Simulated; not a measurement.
Method: DFT PBE, scalar-relativistic, plane waves, PAW. Cutoff 420 eV, Γ-centred meshes of about 0.25 Å⁻¹ or finer for metals and 0.3 Å⁻¹ for insulators (2π included), Gaussian smearing. No spin polarisation.

All energies are static (0 K, no zero-point motion).

Two forms of InGaPdSe₂ were relaxed alike.

A.

```xyz
5
Lattice="4.2029 0.0000 0.0000 -2.1014 3.6398 0.0000 0.0000 0.0000 7.7827" Properties=species:S:1:pos:R:3 pbc="T T T"
In    0.0000    0.0000    4.5078
Ga    2.1014    1.2133    0.3046
Pd    0.0000    2.4265    3.1879
Se    0.0000    0.0000    1.6987
Se    0.0000    2.4265    5.8664
```

B.

```xyz
5
Lattice="-1.9945 1.9945 7.1988 1.9945 -1.9945 7.1988 1.9945 1.9945 -7.1988" Properties=species:S:1:pos:R:3 pbc="T T T"
In    1.9945    0.0000    3.5994
Ga    0.0000    0.0000    0.0000
Pd    0.0000    1.9945    3.5994
Se    0.0000    0.0000    8.8515
Se    0.0000    0.0000    5.5462
```

Task: Which form is favoured at zero pressure, and by what margin per atom?

Result: A is lower, by 18 meV/atom. A has space group P3m1 (No. 156), 23.8 Å³/atom and no gap on its mesh; B has space group I-4m2 (No. 119), 22.9 Å³/atom and no gap. Counting Se atoms around Ga, In and Pd (those within 1.25 times the shortest such distance or 1.15 times the sum of covalent radii; a plus sign parts nearer from farther groups; the shortest distance is added where it is long for a bond), A has In 4, Ga 3+3, Pd 4 and B has In 4, Ga 8 from 3.3 Å, Pd 4. The lower one is the more open, so pressure narrows the difference. In A, around In lie 3 Pd at 2.76 Å and 4 Se at 2.78–2.81 Å; Ga has 3 Se at 2.80 Å and 3 Se at 3.29 Å; Pd has 1 Se at 2.68 Å, 3 In at 2.76 Å and 3 Se at 2.85 Å; Se on its first site is surrounded by 3 Ga at 2.80 Å, 1 In at 2.81 Å and 3 Pd at 2.85 Å; 1 more site not described. In B, In is surrounded by 4 Se at 2.79 Å and 4 Pd at 2.82 Å; around Ga lie 8 Se at 3.27 Å; around Pd lie 4 Se at 2.79 Å and 4 In at 2.82 Å; Se has 2 In at 2.79 Å, 2 Pd at 2.79 Å, 4 Ga at 3.27 Å and 1 Se at 3.31 Å. Both come from trial cells of a structure search, whose lowest cell (I-4m2, 22.0 Å³/atom) lies 40 meV/atom below the lower of the two.

The zero gap of P3m1, I-4m2 may come from the functional, which often closes small gaps, or the cell may be a true semimetal. Trial moments fell under 0.15 μB along the way in I-4m2; another start might hold them. Cells relaxed within their symmetry can be saddle points. Some structure types and database cells were kept out of the candidates from the start, so a known form may be missing.

Wall times with 5 atoms in the input, where recorded: PBE single point (2 runs), 53 to 60 s each; PBE cell relaxation (3 runs), 5.3 to 8.7 min each. They ran on one thread of Intel Xeon at 2.7 GHz. Launch command: `dft run input.yaml --threads 1 --pin off --max-ram 2560MiB --backend cpu --events-out ev --progress --plain --runs-dir out`. This isn't a like-for-like benchmark. The hosts were shared with other jobs. The program was a development build.
